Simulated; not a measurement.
A generator proposed this cell of TlCl3.

```cif
data_structure
_symmetry_space_group_name_H-M 'P 1'
_symmetry_Int_Tables_number 1
_cell_length_a 6.4841
_cell_length_b 6.4841
_cell_length_c 6.4841
_cell_angle_alpha 132.587
_cell_angle_beta 132.587
_cell_angle_gamma 69.304
_cell_volume 145.01
loop_
_atom_site_label
_atom_site_type_symbol
_atom_site_fract_x
_atom_site_fract_y
_atom_site_fract_z
_atom_site_occupancy
Tl1 Tl 0.00000 0.00000 0.00000 1
Cl1 Cl 0.50000 0.50000 0.00000 1
Cl2 Cl 0.75000 0.25000 0.50000 1
Cl3 Cl 0.25000 0.75000 0.50000 1
```

The calculation used DFT PBE, scalar-relativistic, plane waves, PAW. Cutoff 420 eV; k points 6×6×6 on the computed 4-atom cell (Γ-centred); Gaussian smearing, width 0.10 eV; no spin polarisation.

Formation energies are uncorrected and refer to the elements' standard structures at the same level (Cl₂ as a molecule).

Problem. How far from equilibrium is it?

Solution. The pressure is -2.4 GPa (the mean over three directions, positive in compression), the largest force is 0.00 eV/Å (symmetry fixes the atoms), and the energy is +0.03 eV/atom against the elements. The shortest distance is 3.69 Å.

Problem. How much does it gain on relaxing, and where does it end?

Solution. Relaxing gains about 0.32 eV/atom (the start's value is from the coarse mesh, so the gain is rough) in 18 ionic steps and ends at −0.29 eV/atom on the finer mesh. The symmetry stays I4/mmm (No. 139). The volume per atom shrinks by 22.6 %, from 36.3 to 28.1 Å³. The shortest distance goes from 3.69 Å (Tl–Cl and Cl–Cl) to 2.90 Å (Tl–Cl and Cl–Cl). The ratio c/a of the conventional cell changes by a factor of 1.59. Conventional cell: a = 4.099 Å, c = 13.361 Å. Around Tl lie 4 Cl at 2.90 Å; around Cl on a site of symmetry 4/mmm lie 4 Tl at 2.90 Å; Cl on a site of symmetry -4m2 is surrounded by 4 Cl at 2.90 Å (long contacts).

The last run used a 16×16×16 mesh for its 4-atom cell and Gaussian smearing of 0.10 eV. Weakly bound directions are ill-defined at this level, which has no dispersion term. These runs have no spin–orbit coupling, which can matter for Tl. The relaxation can't lower the symmetry of the start. Symmetry constrained the relaxation, so the result can be a saddle point.

Wall time of the runs with 4 atoms in the input, where recorded: PBE single point, 9.7 s; PBE cell relaxation (2 runs), 3.3 to 14 min each. They ran on one thread of Arm Neoverse N1. Launch command: `dft run input.yaml --threads 1 --pin off --max-ram 2560MiB --backend cpu --events-out ev --progress --plain --runs-dir out`. The times give a sense of scale, and aren't a controlled comparison. The hosts were shared with other jobs. The program was a development build.
